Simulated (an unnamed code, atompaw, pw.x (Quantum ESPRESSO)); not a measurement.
## magnesium: does the PAW (atompaw) potential hold in the solid?

```
Element                 : Mg
Generator               : atompaw 4.2.0.5
Type                    : PAW
Functional              : LDA (PW92)
Relativity              : scalar-relativistic
Frozen core             : [Ne]
Valence charge          : 2
Reference configuration : 3s1 3p1
Partial waves           : 3s (bound): rc 2.90 bohr; 3s channel at 2.09 Ry: rc 3.00 bohr; 3p (bound): rc 3.00 bohr; 3p channel at 0.25 Ry: rc 3.00 bohr; 3d channel at -0.1 Ry: rc 3.00 bohr; 3d channel at 0.55 Ry: rc 3.00 bohr
Local potential         : troulliermartins scheme with l = 3 at -0.5 Ry, radius 2.45 bohr
Core correction         : smooth core density matched at 2.10 bohr
Augmentation charge     : besselshape compensation charge, radius 2.20 bohr; PAW radius 3.00 bohr; waves and projectors: custom rrkj gramschmidtortho
```

Atomic tests: cutoffs needed: 6 Ry and 6 Ry (the cutoffs (Ry, on a coarse ladder) from which the occupation-weighted sum of valence levels, in a spherical-Bessel basis at the reference potential, stays within 10 and 1 mRy of its value at 400 Ry); ghost test: no extra level below or beside the all-electron valence levels (s, p, d, f tested) (spherical-Bessel basis up to 400 Ry, 20 bohr box); lowest eigenvalue of the overlap operator: 0.73 (s channel).

Crystal test: diamond Mg in pw.x 7.5, no spin, 8³ k-points, Fermi–Dirac smearing 0.01 Ry, cutoffs 40/400 Ry. The reference is all-electron LAPW (unnamed code) with the same functional, mesh and smearing; V0 and B0 come from Birch–Murnaghan fits to the pressures at five volumes. Errors are pseudo minus all-electron; Δ is the rms difference of the E(V) curves that follow from these fits, minima aligned, over ±6 % about the mean V0. Mesh and smearing are coarse, so the numbers serve the comparison and aren't converged zero-temperature values; the lattice is a test structure that the element need not adopt.

```json
{"V (Å³/atom)": "35.736", "P all-electron (GPa)": "0.70", "P pseudo (GPa)": "0.77"}
{"V (Å³/atom)": "36.677", "P all-electron (GPa)": "0.33", "P pseudo (GPa)": "0.38"}
{"V (Å³/atom)": "37.617", "P all-electron (GPa)": "-0.01", "P pseudo (GPa)": "0.04"}
{"V (Å³/atom)": "38.557", "P all-electron (GPa)": "-0.30", "P pseudo (GPa)": "-0.26"}
{"V (Å³/atom)": "39.498", "P all-electron (GPa)": "-0.55", "P pseudo (GPa)": "-0.52"}
```

All-electron: a0 = 6.700 Å (V0 = 37.60 Å³/atom), B0 = 12.5 GPa.

Pseudopotential: mean pressure error (GPa): +0.05; a0 (Å): 6.709; a0 error (%): +0.13; B0 error (%): +0.3; Δ (meV/atom): 0.4. The largest radius (3.00 bohr) exceeds half the bond length (2.74 bohr), so the spheres overlap, which is one possible source of error among others.

Task: At the middle volume, how do free energy and pressure move when the wave cutoff is lowered (ecutrho held at 400 Ry)?

Result:

```csv
cutoff (Ry),shift of F (meV/atom),shift of P (GPa)
18,+0.1,-0.00
24,+0.0,-0.00
32,+0.0,+0.00
```

The run at the middle volume (29 k-points, 7 iterations) took about 14 s on one core of a shared host (Intel(R) Xeon(R) Platinum 8488C, 96 threads, 744 GiB, load 37).
